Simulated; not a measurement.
**Relaxing BF₃**

Theory: DFT PBE, scalar-relativistic, plane waves, PAW. Cutoff 420 eV, Γ-centred k mesh, Gaussian smearing, no spin polarisation in the final step.

The start is a random cell of BF₃ with space group Cm (No. 8), drawn with lower limits on the distances.

```
B F
1.0
     2.39948   -2.17365    0.00000
     2.39948    2.17365    0.00000
    -2.11448    0.00000    3.83357
B F
1 3
Cartesian
  1.2475 0.0000 3.5386
  -1.5859 0.0000 2.8752
  2.2403 0.4099 1.7387
  2.2403 -0.4099 1.7387
```

Cell and atoms relax at zero pressure; the relaxation can't lower the symmetry of the start. After a coarse first stage the cell is made exact in the group found at 0.06 Å.

Formation energies are uncorrected and refer to the elements' standard structures at the same level (F₂ as a molecule).

Problem. What does it relax into?

Solution. It keeps Cm (No. 8). Conventional cell: a = 6.409 Å, b = 5.653 Å, c = 5.263 Å, β = 121.6°. B is coordinated by 3 F at 1.32 Å; F on Wyckoff site a (1 atom of the primitive cell) has 1 B at 1.32 Å; F on Wyckoff site b (2 atoms of the primitive cell) is coordinated by 1 B at 1.32 Å.

```cif
data_structure
_symmetry_space_group_name_H-M 'Cm'
_symmetry_Int_Tables_number 8
_cell_length_a 6.4092
_cell_length_b 5.6530
_cell_length_c 5.2632
_cell_angle_alpha 90.000
_cell_angle_beta 121.636
_cell_angle_gamma 90.000
_cell_volume 162.36
loop_
_atom_site_label
_atom_site_type_symbol
_atom_site_symmetry_multiplicity
_atom_site_Wyckoff_symbol
_atom_site_fract_x
_atom_site_fract_y
_atom_site_fract_z
_atom_site_occupancy
B1 B 2 a 0.49950 0.50000 0.85476 1
F1 F 2 a 0.51340 0.50000 0.11459 1
F2 F 4 b 0.99355 0.79712 0.72525 1
```

Problem. What are its volume, energy, density and gap?

Solution. The volume per atom is 20.3 Å³ and the density is 1.4 g/cm³. The energy over the elements is -2.803 eV/atom. The gap on the 6×6×6 mesh is 7.72 eV.

The final run used a 6×6×6 mesh on its 4-atom cell and 0.02 eV smearing. Weakly bound directions are ill-defined at this level, which has no dispersion term. A structure relaxed within its symmetry needn't be a true minimum.

Cost: 3 runs of about 3.9 core-minutes in all, on AMD EPYC 7B13 (Zen 3) (shared hosts).